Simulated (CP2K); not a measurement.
## SnGe under changes of volume

One of the cells (24.417 Å³/atom); the others are scaled copies at fixed shape and fractional positions:

```
Sn Ge
1.0
     4.10277    0.00000    0.00000
     2.05139    3.55311    0.00000
     2.05139    1.18437    3.34990
Sn Ge
1 1
Direct
  0.50000 0.50000 0.50000
  0.00000 0.00000 0.00000
```

The cell was built by a generator and needn't be a form met in nature.

| Property | Result |
| --- | --- |
| Program | CP2K 2026.2 |
| Functional | PBE |
| Potentials or basis | POTENTIAL_UZH Sn GTH-PBE-q14, Ge GTH-PBE-q4; TZVP-MOLOPT-PBE-GTH basis |
| Density cutoff | 8163 eV |
| k mesh | 8 × 8 × 8 |
| Occupations | fermi-dirac, width 0.05 eV |
| Spin | no spin polarisation |

```csv
volume (Å³/atom),energy over the lowest point (meV/atom),pressure (GPa)
22.952,19.73,4.4
23.440,?,?
23.928,2.40,1.5
24.417,0.00,0.2
24.905,1.17,-0.9
25.393,5.50,-1.8
25.882,12.64,-2.7
```

Question: What does the run at 23.440 Å³/atom give?

Answer: Energy over the lowest point 8.80 meV/atom; pressure 2.8 GPa.

Worked out: A Birch-Murnaghan fit of order 3 (a polynomial in V^(-2/3)) to the other rows has its minimum at 24.49 Å³/atom with B0 = V·E''(V) = 57 GPa and B' = 5.0. It gives 8.80 meV/atom at 23.440 Å³/atom, against the run's 8.80, and -dE/dV = 2.8 GPa, against 2.8.

Energies are extrapolated to zero smearing.

Caveats: the basis of atomic orbitals isn't converged, which shifts pressures, moduli and gaps.

Run times: 7 timed runs behind this (PBE single point; inputs of 2 atoms) needed 48 to 60 s of wall time each (median 55 s), on one thread of Arm Neoverse V2. Launch command: `OMP_NUM_THREADS=1 cp2k.psmp -i snge_eos.inp -o snge_eos.out`. The hosts were shared with other jobs.
